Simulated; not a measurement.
# PaAs2 (UAs2 type): other levels of theory at one geometry

One table from this session's results is given with a row withheld; the runs are named, their logs left out.

Program: an electronic-structure code. Level of theory: DFT at several levels, plane waves, PAW. These are calculated values, not measurements.

2 further runs of the same task are left out: 2 that didn't finish.

## The system as given

Symmetry: P4/nmm, No. 129, tetragonal system. Conventional cell: a = 4.019 Å, b = 4.019 Å, c = 8.142 Å, α = 90.00°, β = 90.00°, γ = 90.00°. Around Pa (site symmetry 4mm) lie 9 As at 2.91 to 3.04 Å. Around As (site symmetry 4mm) lie 5 Pa at 2.91 to 2.94 Å. As (site symmetry -4m2) has 4 As at 2.84 Å and 4 Pa at 3.04 Å as nearest neighbours.

Coordinates:

```
CELL_PARAMETERS angstrom
4.01903 0.00000 0.00000
0.00000 4.01903 0.00000
0.00000 0.00000 8.14205
ATOMIC_POSITIONS crystal
Pa 0.50000 0.00000 0.28037
Pa 0.00000 0.50000 0.71963
As 0.50000 0.00000 0.64137
As 0.00000 0.50000 0.35863
As 0.00000 0.00000 0.00000
As 0.50000 0.50000 0.00000
```

This cell comes from an earlier session at PBE: 21.919 Å³/atom at -0.01 GPa, on a 8×8×4 mesh, a metal on this mesh, no moment left.

Levels to run: PBE+SOC, moments along [001]; r²SCAN; PBEsol; LDA. Hardware: 4 threads of Arm Neoverse V2, shared host.

The first run:

input.yaml reads:

```yaml
crystal:
  lattice:
    - [4.0190277839, 0.0, 0.0]
    - [0.0, 4.0190277839, 0.0]
    - [0.0, 0.0, 8.1420518519]
  atoms:
    - { symbol: Pa, position: [0.5, 0.0, 0.2803749015], spin: 1.0, spin_axis: [0.0, 0.0, 1.0] }
    - { symbol: Pa, position: [0.0, 0.5, 0.7196250985], spin: 1.0, spin_axis: [0.0, 0.0, 1.0] }
    - { symbol: As, position: [0.5, 0.0, 0.6413740131] }
    - { symbol: As, position: [0.0, 0.5, 0.3586259869] }
    - { symbol: As, position: [0.0, 0.0, 0.0] }
    - { symbol: As, position: [0.5, 0.5, 0.0] }
basis:
  ecutwfc: 420
  ecutrho_ratio: 4
kpoints:
  mp_grid: { grid: [8, 8, 4] }
hamiltonian:
  xc: pbe
scf:
  occupations: { method: gaussian, width: 0.05 }
output:
  forces: true
  stress: true
  eigenvalues: true
  populations: true
  hubbard: { sites: [{ species: Pa, l: f }] }
  dos: { projected: true, de: 0.02 }
  write_density: true
  write_potential: true
  elf: true
  volumetric_format: npy
magnetization:
  noncollinear: true
  spin_orbit: true
```

Run with:

```sh
$ dft run input.yaml --threads 4 --pin off --max-ram 8192MiB --backend cpu --events-out ev --progress --plain --runs-dir out
```

Among the steps run: PBE+SOC, moments along [001]; r²SCAN; PBEsol; LDA.

One table of the session follows, with a row left open; its other results are not shown here.

```
                       level  pressure (GPa)
                         PBE             0.0
                         LDA            -6.3
                      PBEsol            -4.4
PBE+SOC, moments along [001]             0.1
                      r²SCAN               ?
```

Estimate the missing values for r²SCAN.

**Answer.** pressure (GPa): -0.5. In the column «pressure (GPa)» it lies between PBEsol (-4.4) and PBE (0.0).

Total energies of different levels have different zeros and can't be compared.

Limits of these values: Warnings in the runs' records: seeded moment not kept, stress scf threshold loose, stability check not made, given moment on shells.

Cost: 5 timed runs behind this (inputs of 6 atoms) took 20 s to 4 min of wall time each (median 66 s), on 4 threads of Arm Neoverse V2. Of these: PBEsol single point, 20 s; LDA single point, 21 s; r2SCAN single point, 67 s; PBE single point with spin-orbit coupling, 4 min. Each time covers all that its run computed. The machines were shared, so the times are rough. The program was a development build.
